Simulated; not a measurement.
## SrAg₄B₄, a cell with a point defect

```
B Ag Sr
1.0
    -2.05634    2.06017    4.91746
     4.11496    0.00030    0.00082
     2.05694    6.17849   -4.91636
B Ag Sr
4 4 1
Direct
  0.11376 0.41584 0.30131
  0.55885 0.37859 0.79805
  0.39892 0.57771 0.20049
  0.89585 0.64797 0.69124
  0.09198 0.24136 0.61325
  0.62734 0.32583 0.11221
  0.37966 0.74519 0.88130
  0.90725 0.72219 0.40051
  0.97927 0.00365 0.98262
```

Level: revPBE, no spin polarisation; 420 eV; 4×5×3 (shifted by 0.5, 0, 0 steps) mesh; cold occupations (width 0.0634 eV); the program, fixed geometry.

Forces: The largest is on B3: 2.10 eV/Å, components (0.30, -0.06, -2.08). It makes 5° with the line to a nearest neighbour, B1 at 1.90 Å, pointing towards it.
Stress: The pressure is -4.2 GPa (compression positive), so with the atoms held at these fractions the cell would first shrink; the forces are large, so a full relaxation may end otherwise. The principal stresses -12.7, -2.1, 2.3 GPa differ, so its shape would change too.
Formation energy: 0.91 eV an atom against the elements' usual phases (free molecules for gases, crystals otherwise, with no correction for O₂ or N₂), so at this geometry it isn't bound against them. Relaxing would lower it.
Charges: Bader charges in e: Sr +1.37, Ag -0.13 to +0.06, B -0.30. In the mean Sr gives up most and B takes most.
Electronic structure: It is a metal, with about 5 states/eV a cell as the mean within 0.25 eV of the Fermi level, mostly B p (69 %).

Origin: a cell with a point defect, so it need not be a known compound. Caveats: many states at the Fermi level without spin polarisation, so a magnetic state may lie lower; the k mesh is coarse if the cell is a metal; atoms or cell far from equilibrium; forces of this functional can be a tenth off on these datasets.

Cost: the run behind this (9 atoms in its input) needed 80 s on 2 threads (processor not recorded). The program was a development build.
